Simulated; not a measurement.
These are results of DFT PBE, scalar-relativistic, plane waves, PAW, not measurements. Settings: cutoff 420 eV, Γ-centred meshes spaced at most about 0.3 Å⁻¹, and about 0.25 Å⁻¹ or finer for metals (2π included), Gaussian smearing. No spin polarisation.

These are static total energies at zero pressure.

Two relaxed structures of AlAs5:

A.

```
Al As
1.0
     4.36993    0.00000    0.00000
    -2.18497    3.78447    0.00000
     0.00000    0.00000    8.85507
Al As
1 5
Direct
  0.00000 0.00000 0.00000
  0.33333 0.66667 0.36098
  0.33333 0.66667 0.63902
  0.00000 0.00000 0.70257
  0.00000 0.00000 0.29742
  0.66667 0.33333 0.00000
```

B.

```
Al As
1.0
     3.99037    0.00000    0.00000
    -1.99518    3.45576    0.00000
     0.00000    0.00000   10.10731
Al As
1 5
Direct
  0.00000 0.00000 0.50000
  0.33333 0.66667 0.62451
  0.66667 0.33333 0.37549
  0.33333 0.66667 0.86056
  0.66667 0.33333 0.13944
  0.00000 0.00000 0.00000
```

Question: Which form is favoured at zero pressure, and by what margin per atom?

Answer: A is lower, by 18 meV/atom. A has space group P-6m2 (No. 187), 24.4 Å³/atom and no gap on its mesh; B has space group P-3m1 (No. 164), 23.2 Å³/atom and no gap. Counting As atoms around Al (those within 1.25 times the shortest such distance or 1.15 times the sum of covalent radii), A has Al 5 and B has Al 6. A holds As–As nets (shortest 2.46 Å); B holds As–As pairs (shortest 2.39 Å). The lower one is the more open, so pressure narrows the difference. Even the lower one lies +0.09 eV/atom against the reference forms of the elements (uncorrected), so neither is stable at this level. Both come from invented guesses. The lowest form computed isn't among them: it has space group P-3m1 (No. 164), 24.0 Å³/atom and lies 170 meV/atom below the best shown.

For metals, differences of a few meV/atom aren't resolved. Cells relaxed within their symmetry can be saddle points. Some structure types and database cells were kept out of the candidates from the start, so a known form may be missing.
